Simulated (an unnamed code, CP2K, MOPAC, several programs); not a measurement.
Energy against volume for antifluorite K₂Te, at fixed shape and fractional coordinates, computed by several methods (PBE and r2SCAN, where shown, with plane waves in the unnamed code); the cell shown is that of r2SCAN. Space group Fm-3m (No. 225), cubic; conventional cell a = 8.182 Å, 45.64 Å³ an atom. Around Te lie 8 K at 3.54 Å; around K lie 4 Te at 3.54 Å. Calculated for a static, non-magnetic cell. Energies count from each curve's lowest point; fits are third-order Birch-Murnaghan.

```
CELL_PARAMETERS angstrom
0.00000 4.09087 4.09087
4.09087 0.00000 4.09087
4.09087 4.09087 0.00000
ATOMIC_POSITIONS crystal
Te 0.00000 0.00000 0.00000
K 0.25000 0.25000 0.25000
K 0.75000 0.75000 0.75000
```

Task: PBE, on the shape of its own relaxed cell, gives
```
V (Å³/atom)  E (meV/atom)
     43.661          7.84
     45.055          1.90
     46.448          0.00
     47.842          1.52
     49.235          5.96
```
What equilibrium volume and bulk modulus follow?

Result: V₀ = 46.49 Å³ an atom and B₀ = 13 GPa.

PM7 (MOPAC), on the shape of the cell shown, as a cluster of 12 atoms at the zone centre:

| V (Å³/atom) | E (meV/atom) |
| --- | --- |
| 40.164 | 0.00 |
| 42.903 | 321.75 |
| 45.641 | 615.63 |
| 48.380 | 885.71 |
| 51.118 | 1129.16 |

The lowest point is an end point, so the minimum isn't bracketed.

Task: r2SCAN, on the shape of its own relaxed cell, gives
```csv
V (Å³/atom),E (meV/atom)
42.903,8.23
44.272,1.96
45.641,0.00
47.010,1.70
48.380,6.50
```
What equilibrium volume and bulk modulus follow?

Result: V₀ = 45.65 Å³ an atom and B₀ = 14 GPa.

light PBE (260 eV, its own mesh), on the shape of the cell shown:
```tsv
V (Å³/atom)	E (meV/atom)
41.990	50.88
43.816	64.45
45.641	27.12
47.467	0.00
49.292	37.65
51.118	38.41
```
The points scatter about a smooth fit, as a low cutoff and a light mesh can make them, so no fit is quoted.

Task: PBE/DZVP (CP2K), on the shape of the cell shown, gives
```tsv
V (Å³/atom)	E (meV/atom)
40.164	54.65
42.903	17.72
45.641	1.32
48.380	0.00
51.118	9.81
```
What equilibrium volume and bulk modulus follow?

Result: V₀ = 47.26 Å³ an atom and B₀ = 13 GPa.

Wall time of the runs, where recorded: PBE single point in the unnamed code (11 runs, 3 atoms), 0.32 to 0.77 s each on 2 threads; r2SCAN single point in the unnamed code (5 runs, 3 atoms), 2.1 to 2.3 s each on 2 threads. They ran on Arm Neoverse V2. Each time covers all that its run computed. The hosts were shared, and the unnamed code was a development build.
